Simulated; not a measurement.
A relaxation of cell and atoms of Zn₃CdSe₄ on the sites of Ca3CdO4 (No. 65) with a plane-wave code, at the level PBEsol. The start is a rough guess from atomic radii.

```yaml
crystal:
  lattice:
    - [4.0728464, -5.78075787, 0.0]
    - [4.0728464, 5.78075787, 0.0]
    - [0.0, 0.0, 4.10321625]
  atoms:
    - { symbol: Zn, position: [0.5, 0.5, 0.0] }
    - { symbol: Zn, position: [0.5, 0.0, 0.5] }
    - { symbol: Zn, position: [0.0, 0.5, 0.5] }
    - { symbol: Cd, position: [0.0, 0.0, 0.0] }
    - { symbol: Se, position: [0.25259742, 0.74740258, 0.0] }
    - { symbol: Se, position: [0.25270534, 0.25270534, 0.5] }
    - { symbol: Se, position: [0.74729466, 0.74729466, 0.5] }
    - { symbol: Se, position: [0.74740258, 0.25259742, 0.0] }
kpoints:
  mp_grid: { grid: [4, 4, 6] }
hamiltonian:
  xc: pbesol
scf:
  occupations: { method: fermi_dirac, width: 0.03 }
relax:
  f_tol: 0.01
  cell: {}
  max_steps: 120
```

The trajectory has 11 recorded frames, each with positions in Å and forces in eV/Å. The last, and any step after a large change of cell, is solved on a basis re-selected at its cell; pressure is positive in compression.

Step 1: energy 0.0 meV/atom from step 1, largest force component 0.292 eV/Å, pressure -10.23 GPa
```xyz
8
Lattice="4.0728 -5.7808 0.0000 4.0728 5.7808 0.0000 0.0000 0.0000 4.1032" Properties=species:S:1:pos:R:3:forces:R:3 pbc="T T T"
Zn    4.0728    0.0000    0.0000    0.0000    0.0000    0.0000
Zn    2.0364   -2.8904    2.0516    0.0000    0.0000    0.0000
Zn    2.0364    2.8904    2.0516    0.0000    0.0000    0.0000
Cd    0.0000    0.0000    0.0000    0.0000    0.0000    0.0000
Se    4.0728    2.8603    0.0000    0.0000   -0.2700    0.0000
Se    2.0585    0.0000    2.0516    0.2923    0.0000    0.0000
Se    6.0872    0.0000    2.0516   -0.2923    0.0000    0.0000
Se    4.0728   -2.8603    0.0000    0.0000    0.2700    0.0000
```

Step 2: energy -171.3 meV/atom from step 1, largest force component 0.235 eV/Å, pressure -4.97 GPa
```xyz
8
Lattice="3.8824 -5.5052 0.0000 3.8824 5.5052 0.0000 0.0000 0.0000 3.9032" Properties=species:S:1:pos:R:3:forces:R:3 pbc="T T T"
Zn    3.8824    0.0000    0.0000    0.0000    0.0000    0.0000
Zn    1.9412   -2.7526    1.9516    0.0000    0.0000    0.0000
Zn    1.9412    2.7526    1.9516    0.0000    0.0000    0.0000
Cd    0.0000    0.0000    0.0000    0.0000    0.0000    0.0000
Se    3.8824    2.6913    0.0000    0.0000   -0.2177    0.0000
Se    1.9997    0.0000    1.9516    0.2349    0.0000    0.0000
Se    5.7650    0.0000    1.9516   -0.2349    0.0000    0.0000
Se    3.8824   -2.6913    0.0000    0.0000    0.2177    0.0000
```

Step 3: energy -185.9 meV/atom from step 1, largest force component 0.407 eV/Å, pressure +4.14 GPa
```xyz
8
Lattice="3.7489 -5.2855 0.0000 3.7489 5.2855 0.0000 0.0000 0.0000 3.7229" Properties=species:S:1:pos:R:3:forces:R:3 pbc="T T T"
Zn    3.7489    0.0000    0.0000    0.0000    0.0000    0.0000
Zn    1.8745   -2.6427    1.8615    0.0000    0.0000    0.0000
Zn    1.8745    2.6427    1.8615    0.0000    0.0000    0.0000
Cd    0.0000    0.0000    0.0000    0.0000    0.0000    0.0000
Se    3.7489    2.5222    0.0000    0.0000    0.3205    0.0000
Se    1.9993    0.0000    1.8615   -0.4068    0.0000    0.0000
Se    5.4985    0.0000    1.8615    0.4068    0.0000    0.0000
Se    3.7489   -2.5222    0.0000    0.0000   -0.3205    0.0000
```

Step 4: energy -199.3 meV/atom from step 1, largest force component 0.023 eV/Å, pressure -0.30 GPa
```xyz
8
Lattice="3.7994 -5.3717 0.0000 3.7994 5.3717 0.0000 0.0000 0.0000 3.8026" Properties=species:S:1:pos:R:3:forces:R:3 pbc="T T T"
Zn    3.7994    0.0000    0.0000    0.0000    0.0000    0.0000
Zn    1.8997   -2.6859    1.9013    0.0000    0.0000    0.0000
Zn    1.8997    2.6859    1.9013    0.0000    0.0000    0.0000
Cd    0.0000    0.0000    0.0000    0.0000    0.0000    0.0000
Se    3.7994    2.5958    0.0000    0.0000   -0.0235    0.0000
Se    1.9880    0.0000    1.9013   -0.0010    0.0000    0.0000
Se    5.6107    0.0000    1.9013    0.0010    0.0000    0.0000
Se    3.7994   -2.5958    0.0000    0.0000    0.0235    0.0000
```

Step 5: energy -199.4 meV/atom from step 1, largest force component 0.041 eV/Å, pressure +0.09 GPa
```xyz
8
Lattice="3.7927 -5.3718 0.0000 3.7927 5.3718 0.0000 0.0000 0.0000 3.7909" Properties=species:S:1:pos:R:3:forces:R:3 pbc="T T T"
Zn    3.7927    0.0000    0.0000    0.0000    0.0000    0.0000
Zn    1.8963   -2.6859    1.8954    0.0000    0.0000    0.0000
Zn    1.8963    2.6859    1.8954    0.0000    0.0000    0.0000
Cd    0.0000    0.0000    0.0000    0.0000    0.0000    0.0000
Se    3.7927    2.5894    0.0000    0.0000   -0.0408    0.0000
Se    1.9753    0.0000    1.8954    0.0334    0.0000    0.0000
Se    5.6101    0.0000    1.8954   -0.0334    0.0000    0.0000
Se    3.7927   -2.5894    0.0000    0.0000    0.0408    0.0000
```

Step 6: energy -199.5 meV/atom from step 1, largest force component 0.015 eV/Å, pressure +0.02 GPa
```xyz
8
Lattice="3.8000 -5.3714 0.0000 3.8000 5.3714 0.0000 0.0000 0.0000 3.7870" Properties=species:S:1:pos:R:3:forces:R:3 pbc="T T T"
Zn    3.8000    0.0000    0.0000    0.0000    0.0000    0.0000
Zn    1.9000   -2.6857    1.8935    0.0000    0.0000    0.0000
Zn    1.9000    2.6857    1.8935    0.0000    0.0000    0.0000
Cd    0.0000    0.0000    0.0000    0.0000    0.0000    0.0000
Se    3.8000    2.5848    0.0000    0.0000   -0.0055    0.0000
Se    1.9834    0.0000    1.8935   -0.0149    0.0000    0.0000
Se    5.6167    0.0000    1.8935    0.0149    0.0000    0.0000
Se    3.8000   -2.5848    0.0000    0.0000    0.0055    0.0000
```

Step 7: energy -199.5 meV/atom from step 1, largest force component 0.012 eV/Å, pressure +0.02 GPa
```xyz
8
Lattice="3.7991 -5.3698 0.0000 3.7991 5.3698 0.0000 0.0000 0.0000 3.7894" Properties=species:S:1:pos:R:3:forces:R:3 pbc="T T T"
Zn    3.7991    0.0000    0.0000    0.0000    0.0000    0.0000
Zn    1.8995   -2.6849    1.8947    0.0000    0.0000    0.0000
Zn    1.8995    2.6849    1.8947    0.0000    0.0000    0.0000
Cd    0.0000    0.0000    0.0000    0.0000    0.0000    0.0000
Se    3.7991    2.5829    0.0000    0.0000   -0.0094    0.0000
Se    1.9815    0.0000    1.8947   -0.0124    0.0000    0.0000
Se    5.6166    0.0000    1.8947    0.0124    0.0000    0.0000
Se    3.7991   -2.5829    0.0000    0.0000    0.0094    0.0000
```

Step 8: energy -199.6 meV/atom from step 1, largest force component 0.028 eV/Å, pressure +0.04 GPa
```xyz
8
Lattice="3.7958 -5.3563 0.0000 3.7958 5.3563 0.0000 0.0000 0.0000 3.8030" Properties=species:S:1:pos:R:3:forces:R:3 pbc="T T T"
Zn    3.7958    0.0000    0.0000    0.0000    0.0000    0.0000
Zn    1.8979   -2.6782    1.9015    0.0000    0.0000    0.0000
Zn    1.8979    2.6782    1.9015    0.0000    0.0000    0.0000
Cd    0.0000    0.0000    0.0000    0.0000    0.0000    0.0000
Se    3.7958    2.5602    0.0000    0.0000   -0.0284    0.0000
Se    1.9642    0.0000    1.9015   -0.0003    0.0000    0.0000
Se    5.6274    0.0000    1.9015    0.0003    0.0000    0.0000
Se    3.7958   -2.5602    0.0000    0.0000    0.0284    0.0000
```

Step 9: energy -199.7 meV/atom from step 1, largest force component 0.023 eV/Å, pressure 0.00 GPa
```xyz
8
Lattice="3.8018 -5.3521 0.0000 3.8018 5.3521 0.0000 0.0000 0.0000 3.8063" Properties=species:S:1:pos:R:3:forces:R:3 pbc="T T T"
Zn    3.8018    0.0000    0.0000    0.0000    0.0000    0.0000
Zn    1.9009   -2.6761    1.9032    0.0000    0.0000    0.0000
Zn    1.9009    2.6761    1.9032    0.0000    0.0000    0.0000
Cd    0.0000    0.0000    0.0000    0.0000    0.0000    0.0000
Se    3.8018    2.5354    0.0000    0.0000   -0.0228    0.0000
Se    1.9486    0.0000    1.9032    0.0119    0.0000    0.0000
Se    5.6551    0.0000    1.9032   -0.0119    0.0000    0.0000
Se    3.8018   -2.5354    0.0000    0.0000    0.0228    0.0000
```

Step 10: energy -199.7 meV/atom from step 1, largest force component 0.001 eV/Å, pressure +0.01 GPa
```xyz
8
Lattice="3.8052 -5.3514 0.0000 3.8052 5.3514 0.0000 0.0000 0.0000 3.8046" Properties=species:S:1:pos:R:3:forces:R:3 pbc="T T T"
Zn    3.8052    0.0000    0.0000    0.0000    0.0000    0.0000
Zn    1.9026   -2.6757    1.9023    0.0000    0.0000    0.0000
Zn    1.9026    2.6757    1.9023    0.0000    0.0000    0.0000
Cd    0.0000    0.0000    0.0000    0.0000    0.0000    0.0000
Se    3.8052    2.5245    0.0000    0.0000    0.0010    0.0000
Se    1.9454    0.0000    1.9023   -0.0014    0.0000    0.0000
Se    5.6650    0.0000    1.9023    0.0014    0.0000    0.0000
Se    3.8052   -2.5245    0.0000    0.0000   -0.0010    0.0000
```

Step 11: energy -198.6 meV/atom from step 1, largest force component 0.001 eV/Å, pressure -0.01 GPa
```xyz
8
Lattice="3.8052 -5.3514 0.0000 3.8052 5.3514 0.0000 0.0000 0.0000 3.8046" Properties=species:S:1:pos:R:3:forces:R:3 pbc="T T T"
Zn    3.8052    0.0000    0.0000    0.0000    0.0000    0.0000
Zn    1.9026   -2.6757    1.9023    0.0000    0.0000    0.0000
Zn    1.9026    2.6757    1.9023    0.0000    0.0000    0.0000
Cd    0.0000    0.0000    0.0000    0.0000    0.0000    0.0000
Se    3.8052    2.5245    0.0000    0.0000    0.0009    0.0000
Se    1.9454    0.0000    1.9023   -0.0014    0.0000    0.0000
Se    5.6650    0.0000    1.9023    0.0014    0.0000    0.0000
Se    3.8052   -2.5245    0.0000    0.0000   -0.0009    0.0000
```

The walk took 10 steps and changed the volume by -19.8 %. The last SCF, on a fresh basis, lies 199 meV an atom below the first. Final cell: it is orthorhombic, Cmmm (No. 65); conventional cell a = 7.610 Å, b = 10.703 Å, c = 3.805 Å, 19.37 Å³ an atom. Zn is surrounded by 6 Se at 2.52–2.66 Å; Zn is surrounded by 6 Se at 2.68–2.69 Å; Cd is surrounded by 6 Se at 2.72–2.83 Å; Se is surrounded by 5 Zn at 2.52–2.69 Å and 1 Cd at 2.83 Å; Se is surrounded by 4 Zn at 2.66–2.68 Å and 2 Cd at 2.72 Å.

Run as `dft run input.yaml --threads 4 --pin off --max-ram 4608MiB --backend cpu --events-out ev --progress --plain --runs-dir out`. It took 71 s on 4 threads of Arm Neoverse V2 (shared host); peak host memory 0.82 GiB.

(Calculated; spin-unpolarised; the phase may be known or hypothetical.)
